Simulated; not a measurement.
Method: DFT PBE, scalar-relativistic, plane waves, PAW. Settings: cutoff 420 eV, Γ-centred meshes spaced at most about 0.3 Å⁻¹, and about 0.25 Å⁻¹ or finer for metals (2π included), Gaussian smearing. Spin is collinear.

These are static total energies at zero pressure.

Two forms of MnRhC6N6 were relaxed alike.

1. (parallel moments up to 1.5 μB)

```
CELL_PARAMETERS angstrom
0.00000 5.09835 5.09835
5.09835 0.00000 5.09835
5.09835 5.09835 0.00000
ATOMIC_POSITIONS crystal
Mn 0.00000 0.00000 0.00000
Rh 0.50000 0.50000 0.50000
C 0.80844 0.19156 0.19156
C 0.19156 0.80844 0.19156
C 0.19156 0.19156 0.80844
C 0.19156 0.80844 0.80844
C 0.80844 0.19156 0.80844
C 0.80844 0.80844 0.19156
N 0.69411 0.30589 0.30589
N 0.30589 0.69411 0.30589
N 0.30589 0.30589 0.69411
N 0.30589 0.69411 0.69411
N 0.69411 0.30589 0.69411
N 0.69411 0.69411 0.30589
```

2. (parallel moments up to 1.6 μB)

```
CELL_PARAMETERS angstrom
0.00000 5.10021 5.10021
5.10021 0.00000 5.10021
5.10021 5.10021 0.00000
ATOMIC_POSITIONS crystal
Mn 0.50000 0.50000 0.50000
Rh 0.00000 0.00000 0.00000
C 0.80356 0.19645 0.19645
C 0.19645 0.80356 0.19645
C 0.19645 0.19645 0.80356
C 0.19645 0.80356 0.80356
C 0.80356 0.19645 0.80356
C 0.80356 0.80356 0.19645
N 0.68943 0.31057 0.31057
N 0.31057 0.68943 0.31057
N 0.31057 0.31057 0.68943
N 0.31057 0.68943 0.68943
N 0.68943 0.31057 0.68943
N 0.68943 0.68943 0.31057
```

**Question.** Which placement of the atoms is lower in energy, and by how much?

**Answer.** Cell 2 is lower, by 119 meV/atom. The two share one framework of sites and differ in which element sits where. Cell 1 has space group Fm-3m (No. 225), 18.9 Å³/atom and no gap on its mesh; cell 2 has space group Fm-3m (No. 225), 19.0 Å³/atom and no gap. The shortest distance is 1.17 Å (C–N) in cell 1 and 1.16 Å (C–N) in cell 2. Even the lower one lies +0.24 eV/atom against the reference forms of the elements (uncorrected), so neither is stable at this level. In cell 1, Mn has 6 C at 1.95 Å; Rh has 6 N at 1.98 Å; C has 1 N at 1.17 Å and 1 Mn at 1.95 Å; N has 1 C at 1.17 Å and 1 Rh at 1.98 Å. In cell 2, Mn is surrounded by 6 N at 1.93 Å; Rh is surrounded by 6 C at 2.00 Å; C is surrounded by 1 N at 1.16 Å and 1 Rh at 2.00 Å; N is surrounded by 1 C at 1.16 Å and 1 Mn at 1.93 Å. Both come from invented guesses.

Another magnetic order may lie lower. Cells relaxed within their symmetry can be saddle points.
